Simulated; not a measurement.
All numbers below come from DFT PBE, scalar-relativistic, plane waves, PAW. Settings: cutoff 420 eV, Γ-centred meshes spaced at most about 0.3 Å⁻¹, and about 0.25 Å⁻¹ or finer for metals (2π included), Gaussian smearing. No spin polarisation.

Temperature and zero-point effects are left out.

Two relaxed structures of TaF4:

1.

```yaml
crystal:
  lattice:
    - [6.08994, 0.00000, 0.00000]
    - [0.00000, 6.08994, 0.00000]
    - [0.00000, 0.00000, 5.16004]
  atoms:
    - { symbol: Ta, position: [0.00000, 0.00000, 0.25000] }
    - { symbol: Ta, position: [0.00000, 0.00000, 0.75000] }
    - { symbol: F, position: [0.10547, 0.25226, 0.00000] }
    - { symbol: F, position: [0.74774, 0.10547, 0.00000] }
    - { symbol: F, position: [0.89453, 0.74774, 0.00000] }
    - { symbol: F, position: [0.25226, 0.89453, 0.00000] }
    - { symbol: F, position: [0.89453, 0.25226, 0.50000] }
    - { symbol: F, position: [0.25226, 0.10547, 0.50000] }
    - { symbol: F, position: [0.10547, 0.74774, 0.50000] }
    - { symbol: F, position: [0.74774, 0.89453, 0.50000] }
```

2.

```yaml
crystal:
  lattice:
    - [-2.41937, 2.41937, 2.41937]
    - [2.41937, -2.41937, 2.41937]
    - [2.41937, 2.41937, -2.41937]
  atoms:
    - { symbol: Ta, position: [0.00000, 0.00000, 0.00000] }
    - { symbol: F, position: [0.00000, 0.00000, 0.50000] }
    - { symbol: F, position: [0.00000, 0.50000, 0.00000] }
    - { symbol: F, position: [0.50000, 0.50000, 0.50000] }
    - { symbol: F, position: [0.50000, 0.00000, 0.00000] }
```

**Question.** Which form is favoured at zero pressure, and by what margin per atom?

**Answer.** Cell 1 is lower, by 84 meV/atom. Cell 1 has space group P4/mcc (No. 124), 19.1 Å³/atom and no gap on its mesh; cell 2 has space group Im-3m (No. 229), 11.3 Å³/atom and no gap. In cell 1, Ta is surrounded by 8 F at 2.11 Å and 2 Ta at 2.58 Å; F has 2 Ta at 2.11 Å and 2 F at 2.35 Å. In cell 2, around Ta lie 8 F at 2.10 Å; F is surrounded by 2 Ta at 2.10 Å and 6 F at 2.42 Å. Both come from invented guesses. The lowest form computed isn't among them: it has space group Pbam (No. 55), 17.3 Å³/atom and lies 61 meV/atom below the best shown.

No dispersion correction is applied, so the spacing and binding between layers, chains or molecules are poorly described (P4/mcc), and this can change margins and order among such cells. These runs have no spin–orbit coupling, which can matter for Ta. In Im-3m an odd number of electrons in the primitive cell allows no gap without spin; a larger cell or a magnetic state could open one. A magnetic state wasn't ruled out in cells without spin, among them Im-3m. Cells relaxed within their symmetry can be saddle points. Some structure types and database cells were kept out of the candidates from the start, so a known form may be missing.
